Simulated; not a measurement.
# linear As chain: one chain at several levels of theory

How many channels does the linear As chain carry, and how sure is the answer?

Method: DFT PBE, plane waves, PAW; relaxation of a chain's period, in the first sound run; inputs show where later runs differ.

### 1. Starting point

The cell holds 1 atom: 1 As. Cell: a = 7.500 Å, b = 7.500 Å, c = 2.213 Å, α = 90.0°, β = 90.0°, γ = 90.0°. Vacuum lies along a and b. The structure's axis is c.

### 2. The relaxed wire, level PBE, cutoff 420 eV

Band widths follow the bond lengths, so the chain is relaxed first. The atoms and the third cell vector are free; the box across stays fixed as vacuum. Moments are seeded so that a magnetic state can form if it lies lower. A Fermi-Dirac smearing is set since the result may be a metal. The pressure printed is a third of the stress's trace over the whole box, vacuum included; only the stress along the axis is relaxed.

input.yaml reads:

```yaml
crystal:
  lattice:
    - [7.5, 0.0, 0.0]
    - [0.0, 7.5, 0.0]
    - [0.0, 0.0, 2.2134]
  atoms:
    - { symbol: As, position: [0.5, 0.5, 0.0], spin: 0.3 }
magnetization:
  spin_polarized: true
kpoints:
  mp_grid: { grid: [1, 1, 37] }
scf:
  occupations: { method: fermi_dirac, width: 0.05 }
hamiltonian:
  xc: pbe
relax:
  cell: { fix: [a, b, alpha, beta, gamma] }
  max_steps: 60
```

Command:

```console
$ dft run input.yaml --threads 4 --pin off --max-ram 8192MiB --backend cpu --events-out ev --progress --plain --runs-dir out
```

Numbers of over 12 decimals in the logs are rounded to 6 here.

What it wrote:

```text
Engine: dft, aarch64-unknown-linux-gnu
Pseudopotentials: kind: paw
Pseudopotential: As, paw, valence charge 15, recommended cutoff 420 eV (normal), As.paw
Functional definition: PBE
  parameter kappa = 0.804
  parameter beta = 0.066725
  exchange = pbe_x(kappa = kappa, mu = beta*pi^2/3)
  correlation = pbe_c(beta = beta)
Crystal: 1 atoms, lattice volume = 124.504 Å³
Basis set: ecut = 420 eV, 2463 PW (Γ), exchange–correlation on 108×108×30 points (8 copies of the dense FFT grid, shifted against one another)
Bands: 12, of which v1, the nominal top of the filled ones, is band 8 counted from 1 (7 counted from 0)
Symmetry: 16 space group operations
Space group: P4/mmm (ITA 123), of the structure as read, at distance tolerance 5.0e-5 Å
Magnetic group: BNS 123.339 (UNI 999), of the structure as read, at distance tolerance 5.0e-5 Å
k-points: 19 of 37
Non-local potential: As, projectors of the file, l = 0: 2, l = 1: 2, l = 2: 3, l = 3: 1
PAW form: soft (Blöchl's): semilocal exchange-correlation on the pseudo side does not see the compensation charge
PAW one-centre angular grid: As, 590 points (default); XC on 64 Gauss nodes
Initial density: superposition of atomic densities (neutral atoms: chi_scale 0, normalization atom)
Starting moments: Σ|m| = 0.3 μB on 1 of 1 site
Initial wavefunctions: pseudopotential atomic-orbital guess
Functional: x = pbe(κ = 0.804, μ = 0.219515), c = pbe(β = 0.066725)
iter 1 solved again at ethr=7.43e-4 eV; its pass at ethr=3.10e-3 eV (dr2=1.11e-1 eV) is discarded
SCF iter   1: F=—  HF=-4854.969137 eV  |F-HF|=—  |Δ(HF+E_count)|=         —  Δρ=1.06e-2 (↑1.06e-2 ↓1.04e-2)  dr2=1.14e-1  dr2_m=1.11e-1  M=0.046 μB ∫|m|=0.046 μB  β_m=0.30  ethr=7.43e-4  ⟨swp⟩=1.0  Hψ=3524  notcnv=0
preconditioner: auto → LDOS  [metal: Δε(μ)=0.100 eV  Ē_g=10.072 eV  σ=0.050 eV  W_gap=0.43  n_scr=20 (ndim 8)  ℏωp=6.8 eV  f_vac=0.683  D(μ)=0.82/eV (n_scr^D=4)]
spin=Collinear: LDOS preconditioning applied to the charge; magnetization (m = ρ↑ − ρ↓) channel mixes plain (no charge-response kernel on spin).
SCF iter   2: F=—  HF=-4854.951685 eV  |F-HF|=—  |Δ(HF+E_count)|=   1.75e-2  Δρ=7.44e-3 (↑7.44e-3 ↓7.27e-3)  dr2=5.41e-2  dr2_m=5.49e-2  M=0.039 μB ∫|m|=0.039 μB  β_m=0.30  ethr=7.43e-4  ⟨swp⟩=2.0  Hψ=590  notcnv=0
SCF iter   3: F=—  HF=-4854.935382 eV  |F-HF|=—  |Δ(HF+E_count)|=   1.63e-2  Δρ=4.94e-3 (↑4.94e-3 ↓4.93e-3)  dr2=2.12e-3  dr2_m=2.72e-2  M=0.033 μB ∫|m|=0.033 μB  β_m=0.30  ethr=3.61e-4  ⟨swp⟩=2.7  Hψ=766  notcnv=0
SCF iter   4: F=—  HF=-4854.938156 eV  |F-HF|=—  |Δ(HF+E_count)|=   2.77e-3  Δρ=3.50e-3 (↑3.42e-3 ↓3.50e-3)  dr2=9.09e-4  dr2_m=1.35e-2  M=0.028 μB ∫|m|=0.028 μB  β_m=0.30  ethr=1.41e-5  ⟨swp⟩=2.4  Hψ=714  notcnv=0
SCF iter   5: F=—  HF=-4854.939345 eV  |F-HF|=—  |Δ(HF+E_count)|=   1.19e-3  Δρ=2.48e-3 (↑2.38e-3 ↓2.48e-3)  dr2=3.63e-5  dr2_m=6.72e-3  M=0.024 μB ∫|m|=0.024 μB  β_m=0.30  ethr=6.06e-6  ⟨swp⟩=2.1  Hψ=694  notcnv=0
SCF iter   6: F=—  HF=-4854.939867 eV  |F-HF|=—  |Δ(HF+E_count)|=   5.22e-4  Δρ=1.71e-3 (↑1.71e-3 ↓1.71e-3)  dr2=3.70e-6  dr2_m=3.35e-3  M=0.020 μB ∫|m|=0.020 μB  β_m=0.30  ethr=2.42e-7  ⟨swp⟩=2.0  Hψ=744  notcnv=0
SCF iter   7: F=—  HF=-4854.940149 eV  |F-HF|=—  |Δ(HF+E_count)|=   2.82e-4  Δρ=1.21e-3 (↑1.21e-3 ↓1.21e-3)  dr2=5.31e-7  dr2_m=1.67e-3  M=0.017 μB ∫|m|=0.017 μB  β_m=0.30  ethr=2.47e-8  ⟨swp⟩=2.5  Hψ=749  notcnv=0
Mixer restart at iter 7: flushing history
spin-set hold released at iteration 7 (site moments contracting): the magnetisation degrees of freedom join the quasi-Newton model from the next iteration; the mixer history was flushed
SCF iter   8: F=—  HF=-4854.940299 eV  |F-HF|=—  |Δ(HF+E_count)|=   1.51e-4  Δρ=8.59e-4 (↑8.59e-4 ↓8.57e-4)  dr2=3.33e-7  dr2_m=8.40e-4  M=0.014 μB ∫|m|=0.015 μB  β_m=0.65  ethr=3.54e-9  ⟨swp⟩=2.0  Hψ=651  notcnv=0
SCF iter   9: F=—  HF=-4854.940499 eV  |F-HF|=—  |Δ(HF+E_count)|=   2.00e-4  Δρ=6.27e-5 (↑5.97e-5 ↓6.27e-5)  dr2=2.42e-8  dr2_m=4.26e-6  M=0.006 μB ∫|m|=0.006 μB  β_m=0.82  ethr=2.22e-9  ⟨swp⟩=3.0  Hψ=860  notcnv=0
SCF iter  10: F=—  HF=-4854.940520 eV  |F-HF|=—  |Δ(HF+E_count)|=   2.13e-5  Δρ=3.47e-5 (↑3.44e-5 ↓3.47e-5)  dr2=1.78e-8  dr2_m=1.36e-6  M=0.003 μB ∫|m|=0.003 μB  β_m=0.91  ethr=1.62e-10  ⟨swp⟩=5.0  Hψ=1552  notcnv=0
SCF iter  11: F=—  HF=-4854.940526 eV  |F-HF|=—  |Δ(HF+E_count)|=   5.23e-6  Δρ=9.39e-6 (↑8.78e-6 ↓9.39e-6)  dr2=5.29e-8  dr2_m=8.06e-8  M=0.001 μB ∫|m|=0.001 μB  β_m=0.77  ethr=1.19e-10  ⟨swp⟩=5.0  Hψ=1551  notcnv=0
SCF iter  12: F=—  HF=-4854.940526 eV  |F-HF|=—  |Δ(HF+E_count)|=   9.74e-8  Δρ=2.12e-6 (↑2.12e-6 ↓2.07e-6)  dr2=1.30e-10  dr2_m=4.97e-9  M=0.000 μB ∫|m|=0.000 μB  β_m=0.88  ethr=1.19e-10  ⟨swp⟩=4.2  Hψ=1379  notcnv=0
SCF iter  13: F=-4854.940526 eV  HF=-4854.940526 eV  |F-HF|=1.91e-11  |Δ(HF+E_count)|=   2.17e-8  Δρ=1.11e-7 (↑1.11e-7 ↓8.56e-8)  dr2=1.86e-11  dr2_m=8.22e-12  M=0.000 μB ∫|m|=0.000 μB  ethr=1.00e-12  ⟨swp⟩=3.8  Hψ=1232  notcnv=0
WARN: the starting moments were not kept: the SCF closed with an absolute magnetisation of 6.2e-6 μB, where they sum to 0.3 μB in size (1 site). That is at most 0.1 of that sum. Measured as dr2_m measures the in/out step, that magnetisation stands 5.0e-12 eV from none, at or under the dr2_threshold of 1.0e-7 eV: it is no larger than a step whose dr2_m would equal this threshold. The system may hold no moment; this SC [...]
SCF 1 converged in 13 iterations: F = -4854.940526 eV  dr2 = 1.86e-11
  greatest PAW one-centre occupation: 0.999 electrons in one spin orbital (limit 2), on the As atom at site 0 (counted from 0), in its partial waves of l = 2
relax step   1: F+E_penalty+E_count = -4854.94052579 eV  Δ(F+E_penalty+E_count) = +0.000e0 eV  max|allowed force component| = 0.000e0 eV/Å  Δτ_max = 0.0000 Å  P = +1.864 GPa  Ω = 124.504 Å³  fix = [a, b, alpha, beta, gamma]  reactions: a +0.123, b +0.123 GPa  (13 SCF iters, dr2 threshold 1.00e-7 eV, accepted)
Crystal: 1 atoms, lattice volume = 129.281 Å³
Basis set: ecut = 420 eV, 2527 PW (Γ), exchange–correlation on 108×108×30 points (8 copies of the dense FFT grid, shifted against one another)
Initial density: handed on by an earlier stage of this run
Starting moments: Σ|m| = 0.3 μB on 1 of 1 site; this step starts from the density that it was given
Initial wavefunctions: those handed on with the density
iter 1 solved again at ethr=5.95e-5 eV; its pass at ethr=3.10e-3 eV (dr2=8.92e-3 eV) is discarded
[...]
iter 7 did not close the SCF: its close was put off for a magnetic moment that had not settled (scf_convergence_deferred on its scf_iter line)
SCF iter   7: F=-4855.031716 eV  HF=-4855.031716 eV  |F-HF|=2.82e-11  |Δ(HF+E_count)|=  5.22e-10  Δρ=1.19e-7 (↑1.15e-7 ↓1.19e-7)  dr2=1.54e-12  dr2_m=1.59e-11  M=-0.000 μB ∫|m|=0.000 μB  β_m=0.96  ethr=1.00e-12  ⟨swp⟩=1.0  Hψ=1239  notcnv=0
SCF iter   8: F=-4855.031716 eV  HF=-4855.031716 eV  |F-HF|=0.00e0  |Δ(HF+E_count)|=  6.64e-11  Δρ=8.99e-9 (↑8.99e-9 ↓6.38e-9)  dr2=3.43e-14  dr2_m=6.32e-14  M=-0.000 μB ∫|m|=0.000 μB  ethr=1.00e-12  ⟨swp⟩=1.0  Hψ=1116  notcnv=0
the starting moments were not kept: the SCF closed with an absolute magnetisation of 6.7e-7 μB, where they sum to 0.3 μB in size (1 site). That is at most 0.1 of that sum. Measured as dr2_m measures the in/out step, that magnetisation stands 6.4e-14 eV from none, at or under the dr2_threshold of 1.0e-7 eV: it is no larger than a step whose dr2_m would equal this threshold.
SCF 3 converged in 8 iterations: F = -4855.031716 eV  dr2 = 3.43e-14
relax step   3: F+E_penalty+E_count = -4855.03171625 eV  Δ(F+E_penalty+E_count) = -3.221e-3 eV  max|allowed force component| = 0.000e0 eV/Å  Δτ_max = 0.0000 Å  P = +0.187 GPa  Ω = 130.197 Å³  energy of the carried Pulay correction = -1.198e-4 eV  fix = [a, b, alpha, beta, gamma]  reactions: a +0.127, b +0.127 GPa  (8 SCF iters, dr2 threshold 1.00e-7 eV, accepted)
[...]
relax step   4: F+E_penalty+E_count = -4855.03232557 eV  Δ(F+E_penalty+E_count) = -6.093e-4 eV  max|allowed force component| = 0.000e0 eV/Å  Δτ_max = 0.0000 Å  P = +0.114 GPa  Ω = 130.710 Å³  energy of the carried Pulay correction = -1.303e-4 eV  fix = [a, b, alpha, beta, gamma]  reactions: a +0.127, b +0.127 GPa  (7 SCF iters, dr2 threshold 1.00e-7 eV, accepted)
[...]
relax step   5: F+E_penalty+E_count = -4855.03238193 eV  Δ(F+E_penalty+E_count) = -5.636e-5 eV  max|allowed force component| = 0.000e0 eV/Å  Δτ_max = 0.0000 Å  P = +0.090 GPa  Ω = 130.897 Å³  energy of the carried Pulay correction = -1.341e-4 eV  fix = [a, b, alpha, beta, gamma]  reactions: a +0.127, b +0.127 GPa  (7 SCF iters, dr2 threshold 1.88e-8 eV, accepted)
Basis set: ecut = 420 eV, 2527 PW (Γ), exchange–correlation on 108×108×32 points (8 copies of the dense FFT grid, shifted against one another)
Initial wavefunctions: pseudopotential atomic-orbital guess (no wavefunctions were taken with the density)
iter 1 solved again at ethr=4.60e-7 eV; its pass at ethr=3.10e-3 eV (dr2=6.90e-5 eV) is discarded
SCF iter   1: F=—  HF=-4855.032550 eV  |F-HF|=—  |Δ(HF+E_count)|=         —  Δρ=1.33e-5 (↑1.33e-5 ↓1.33e-5)  dr2=9.17e-8  dr2_m=8.35e-13  M=-0.000 μB ∫|m|=0.000 μB  β_m=0.30  ethr=4.60e-7  ⟨swp⟩=2.8  Hψ=3872  notcnv=0
eigensolver tolerance schedule: the retry pair's looser diagonalisation over-reported the residual by 751.72 of it (diagonalisation noise at 0.13 of the residual, at the tolerance the schedule requests for it); recorded, not acted on — ethr = c·dr2/N_el stays at c = 1.0e-1
preconditioner: auto → Resta (q_TF=auto, 1.901 Å⁻¹)  ε∞=1.4  [insulator: Δε(μ)=0.390 eV  Ē_g=10.931 eV  σ=0.050 eV  W_gap=0.74  n_scr=20 (ndim 8)  ℏωp=7.3 eV  f_vac=0.697  D(μ)=1.22/eV (n_scr^D=8)  ε∞_Penn≈1.4  vacuum switching on, ρ_ref=8.7e-3 e/Å³]
spin=Collinear: Resta preconditioning applied to the charge; magnetization (m = ρ↑ − ρ↓) channel mixes plain (no charge-response kernel on spin).
SCF iter   2: F=—  HF=-4855.032567 eV  |F-HF|=—  |Δ(HF+E_count)|=   1.71e-5  Δρ=9.59e-6 (↑9.58e-6 ↓9.59e-6)  dr2=5.92e-8  dr2_m=6.02e-13  M=-0.000 μB ∫|m|=0.000 μB  β_m=0.49  ethr=6.11e-10  ⟨swp⟩=2.3  Hψ=764  notcnv=0
SCF iter   3: F=—  HF=-4855.032581 eV  |F-HF|=—  |Δ(HF+E_count)|=   1.41e-5  Δρ=2.74e-6 (↑2.73e-6 ↓2.74e-6)  dr2=6.31e-9  dr2_m=2.37e-13  M=-0.000 μB ∫|m|=0.000 μB  β_m=0.54  ethr=3.94e-10  ⟨swp⟩=2.0  Hψ=746  notcnv=0
SCF iter   4: F=—  HF=-4855.032582 eV  |F-HF|=—  |Δ(HF+E_count)|=   4.64e-7  Δρ=5.69e-7 (↑5.64e-7 ↓5.69e-7)  dr2=4.27e-10  dr2_m=1.02e-13  M=-0.000 μB ∫|m|=0.000 μB  β_m=0.65  ethr=4.20e-11  ⟨swp⟩=2.0  Hψ=560  notcnv=0
SCF iter   5: F=-4855.032582 eV  HF=-4855.032582 eV  |F-HF|=1.08e-10  |Δ(HF+E_count)|=   4.97e-7  Δρ=4.28e-8 (↑3.95e-8 ↓4.28e-8)  dr2=3.98e-12  dr2_m=3.30e-14  M=-0.000 μB ∫|m|=0.000 μB  ethr=1.00e-12  ⟨swp⟩=4.2  Hψ=2022  notcnv=0
the starting moments were not kept: the SCF closed with an absolute magnetisation of 5.3e-7 μB, where they sum to 0.3 μB in size (1 site). That is at most 0.1 of that sum. Measured as dr2_m measures the in/out step, that magnetisation stands 4.0e-14 eV from none, at or under the dr2_threshold of 1.0e-11 eV: it is no larger than a step whose dr2_m would equal this threshold.
SCF 6 converged in 5 iterations: F = -4855.032582 eV  dr2 = 3.98e-12
relax step   6: F+E_penalty+E_count = -4855.03258230 eV  Δ(F+E_penalty+E_count) = -2.004e-4 eV  max|allowed force component| = 0.000e0 eV/Å  Δτ_max = 0.0000 Å  P = +0.093 GPa  Ω = 130.897 Å³  fix = [a, b, alpha, beta, gamma]  reactions: a +0.128, b +0.128 GPa  stress off target by 2.24e-2 GPa on what of the cell is left free  SCF on the basis re-selected at this cell (its energy is not comparable with the rows above)  (5 SCF iters)
basis re-selected at this cell: Δ(F+E_penalty+E_count) = -2.004e-4 eV, ΔP = +0.002 GPa vs the last step (what re-selecting the basis moved, of the pressure what is left beyond the Pulay correction that the steps carried, after the strain that the cell walked since its last selection, with what the two solves' SCF thresholds leave and, on support functions, any second-order correction that the steps lacked; it is no measure of the basis error at this ecutwfc). The dense FFT grid was sized anew with the basis: this SCF ran on 54×54×16 points, the steps before it on 54×54×15, so part of this shift can come from that change (see relax.cell in the input reference). [rest of the remark cut]
SCF converged after 5 iterations
Magnetization: -0.0000 μB (7.5000 up, 7.5000 down)
Absolute magnetization: 0.0000 μB (∫|ρ↑−ρ↓|, with the PAW one-centre terms)
Spin contamination: 0.0000 ħ² per cell (⟨S²⟩ above its minimum at these occupations)
Per-site moments (μB) at R_I (Å): [(-2.2400374261382243e-7, 0.959913)]
Free energy (F): -4855.032582 eV
Harris-Foulkes:  -4855.032582 eV  (|F-HF|=1.08e-10)
Internal energy: -4855.023358 eV  (E = F + TS)
E sigma→0 (E₀):  -4855.027970 eV
Entropy (-TS):   -0.009224 eV (-9.224 meV/atom)
Fermi energy:    -2.631539 eV
--- Per-component energies (eV) ---
  E_band       = -421.612843
  E_kinetic    = 101.106998
  E_local      = -4024.838926  (includes V_loc(G=0)·N_el)
  E_nonlocal   = -670.856736
  E_hartree    = 2008.464389
  E_xc         = -77.806159
  E_vxc        = -77.182128  (∫ρ·V_xc dr)
  E_paw        = -1834.435654  (= ΣΔE_a)
  E_vpaw       = 233.229109  (= ΣTr[D̂ρ^β])
  E_aug_tail   = 0.000009  (compensation charges beyond the density's cutoff)
  E_ewald      = -356.657278
  E_smearing   = -0.009224  (= −TS)
  E_closure    = 0.000000  (closes the sum)
  Σ components = -4855.032582   (vs F -4855.032582, Δ=0.00e0)
--- Forces (eV/Å), atoms counted from 1 ---
  atom   1  As     0.00000000     0.00000000     0.00000000
  max |Σ_I F_I| component: 1.58e-30 eV/Å
--- Stress (GPa, compression-positive) ---
        0.127698       0.000000       0.000000
        0.000000       0.127698       0.000000
        0.000000       0.000000       0.022364
  P = ⅓ Tr σ = 0.0926 GPa (0.926 kbar)
--- Relaxed structure (5 steps of the walk, 5 accepted, 1 SCFs on fresh bases) ---
  F+E_penalty+E_count = -4855.03258230 eV   max|allowed force component| = 0.000e0 eV/Å   (the final SCF, on the basis selected at the relaxed cell)
  cell:  # Å, volume = 130.8972 Å³
    - [7.5, 0.0, 0.0]
    - [0.0, 7.5, 0.0]
    - [0.0, 0.0, 2.327062]
  atoms:
    - { symbol: As, position: [0.5, 0.5, 0.0] }
```

Wall time 5.6 s (4 threads of Arm Neoverse V2, shared host); peak memory 0.38 GiB; 20 s of CPU time.

Relaxation path:

| step | energy less that of the first step (eV) | largest force component (eV/Å) | pressure (GPa) | volume (Å³) |
| --- | --- | --- | --- | --- |
| 1 | 0.0000 | 0.0000 | 1.86 | 124.50 |
| 2 | -0.0880 | 0.0000 | 0.37 | 129.28 |
| 3 | -0.0912 | 0.0000 | 0.19 | 130.20 |
| 4 | -0.0918 | 0.0000 | 0.11 | 130.71 |
| 5 | -0.0919 | 0.0000 | 0.09 | 130.90 |
| 6* | -0.0921 | 0.0000 | 0.09 | 130.90 |

Relaxation steps marked * repeat the geometry before them on a plane-wave basis chosen anew for their cell, so energy and pressure can jump there.

| cell as run | before | after | change |
| --- | --- | --- | --- |
| c (Å) | 2.213 | 2.327 | +5.1 % |

Final coordinates:

```xyz
1
Lattice="7.5000 0.0000 0.0000 0.0000 7.5000 0.0000 0.0000 0.0000 2.3271" Properties=species:S:1:pos:R:3
As    3.7500    3.7500    0.0000
```

Numbers from this step:

```yaml
energy_at_zero_smearing: -4855.0280 eV
cell_length_along_the_wire: 2.327 Å
```

The cell's length comes to 2.327 Å with no moment.

(Part 1 of 4 ends here.)

[Logs are printed without paths, hosts, clocks, repeated set-up lines and the standing remarks that a program may print on its own settings, such as how far it seeks lower states.]

[Hosts, paths, dates, database ids (printed as entryN), source tags and the programs' standing remarks are cut or masked in the printed files.]
